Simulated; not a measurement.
# All-electron DFT: Al₃W

System: artificial Al₃W built from the ReO3 structure and then distorted, one atom being moved towards a neighbour.

Theory: development build, DFT, PBE, all-electron full-potential LAPW, scalar-relativistic valence, Dirac core shells, point nucleus. Sampling: 2×2×2 (half-step shift) mesh with 0.15 eV Fermi–Dirac smearing (a coarse mesh, not converged over the zone). In metals such a mesh can move stress, forces and moments by their own size. No spin polarisation. Thinly bonded d atoms may carry moments, which this run forbids. Labels count atoms in the order given.

Lattice in Å, fractional positions:
```yaml
crystal:
  lattice:
    - [4.84883, 0.18807, 0.01466]
    - [0.18807, 5.30771, -0.01053]
    - [0.01466, -0.01053, 4.92007]
  atoms:
    - { symbol: W, position: [0.39625, 0.85407, 0.93869] }
    - { symbol: Al, position: [0.98034, 0.81326, 0.93073] }
    - { symbol: Al, position: [0.39608, 0.35140, 0.90640] }
    - { symbol: Al, position: [0.44697, 0.89621, 0.41057] }
```

Forces (eV/Å): W1 (9.878, 0.636, -2.386); Al2 (-9.475, -1.404, -0.059); Al3 (-0.256, 0.022, 0.069); Al4 (-0.147, 0.746, 2.377).

Stress tensor (GPa, compression positive):
```
17.81  3.00  1.11
 3.00 -6.56  0.73
 1.11  0.73  3.44
```

* Pressure: 4.90 GPa
* Largest force: 10.182 eV/Å
